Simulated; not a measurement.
Level of theory: DFT PBE, scalar-relativistic, plane waves, PAW. All cells share a 420 eV cutoff and Γ-centred k meshes spaced at most about 0.3 Å⁻¹ (about 0.25 or finer for metals, 2π included). No spin polarisation.

All energies are static (0 K, no zero-point motion).

**Question.** Which of these relaxed structures of LuGe3O is the lowest in energy?
A.

```
CELL_PARAMETERS angstrom
4.24512 0.00000 0.00000
-2.12256 3.67638 0.00000
0.00000 0.00000 6.04961
ATOMIC_POSITIONS crystal
Lu 0.00000 0.00000 0.00000
Ge 0.33333 0.66667 0.70452
Ge 0.33333 0.66667 0.29548
Ge 0.00000 0.00000 0.50000
O 0.66667 0.33333 0.50000
```

B.

```
CELL_PARAMETERS angstrom
4.57788 0.00000 0.00000
0.00000 4.57788 0.00000
0.00000 0.00000 4.26346
ATOMIC_POSITIONS crystal
Lu 0.00000 0.00000 0.02514
Ge 0.00000 0.50000 0.50270
Ge 0.50000 0.00000 0.50270
Ge 0.50000 0.50000 0.09392
O 0.50000 0.50000 0.64815
```

C.

```
CELL_PARAMETERS angstrom
3.12496 0.00000 0.00000
0.00000 3.12496 0.00000
0.00000 0.00000 9.78276
ATOMIC_POSITIONS crystal
Lu 0.00000 0.00000 0.00000
Ge 0.50000 0.50000 0.30244
Ge 0.50000 0.50000 0.69756
Ge 0.00000 0.00000 0.50000
O 0.50000 0.50000 0.00000
```

**Answer.** C. The next of these, B, lies 0.44 eV/atom higher. Forms: C P4/mmm; B P4mm; A P-6m2. Counting Ge or Lu atoms around O (for each partner element, those within 1.25 times its shortest distance or 1.15 times the sum of covalent radii, where it is the nearest in units of that sum or under 1.3; a plus sign parts groups by distance over the sum of covalent radii; the shortest distance is added where it exceeds 1.18 times the sum of covalent radii): C has O 4; B has O 1+5; A has O 9 from 2.5 Å. A holds Ge–Ge pairs (shortest 2.47 Å) (bonds between like non-metal atoms; other contacts aren't counted). All come from invented guesses.

Cells relaxed within their symmetry can be saddle points. Some types were kept out of the candidates beforehand, so the set may lack a known form.
